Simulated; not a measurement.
Relaxed sheet of Nb₂CS₂ (a trial structure of the M2XT2 hcp type):

```
CELL_PARAMETERS angstrom
3.20594 0.00000 0.00000
-1.60297 2.77643 0.00000
0.00000 0.00000 36.06217
ATOMIC_POSITIONS crystal
Nb 0.33333 0.66667 0.50568
Nb 0.66667 0.33333 0.43714
C 0.00000 0.00000 0.47141
S 0.00000 0.00000 0.55176
S 0.00000 0.00000 0.39106
```

All numbers below come from DFT PBE+D3(BJ), scalar-relativistic, plane waves, PAW. Cutoff 420 eV; k points 12×12×1 on the computed 5-atom cell (Γ-centred); Gaussian smearing, width 0.10 eV; no spin polarisation. No periodic images along c.

Atoms relax at each strain; stress is positive in compression. Unstrained: gap none (metal or semimetal), thickness 5.795 Å.

Q: Which strain in the plane gives ΔE (meV/cell) = 146.3, σxx (N/m) = -10.24, σyy (N/m) = -2.97?

A: Strain along x (y held) of +5 %. Stress that grows in proportion gives ΔE = ½σεA, with A = 8.90 Å² unstrained, so ε is about +5.1 %; negative stress means stretching. The gap is then none (metal or semimetal).

Gaps are read on the k points sampled, so a band crossing between them can be missed.

Wall time of the runs with 5 atoms in the input, where recorded: PBE+D3(BJ) cell relaxation, 59 s; PBE+D3(BJ) relaxation (3 runs), 53 to 82 s each. They ran on one thread (processor not recorded). The times give a sense of scale, and aren't a controlled comparison. The program was a development build.
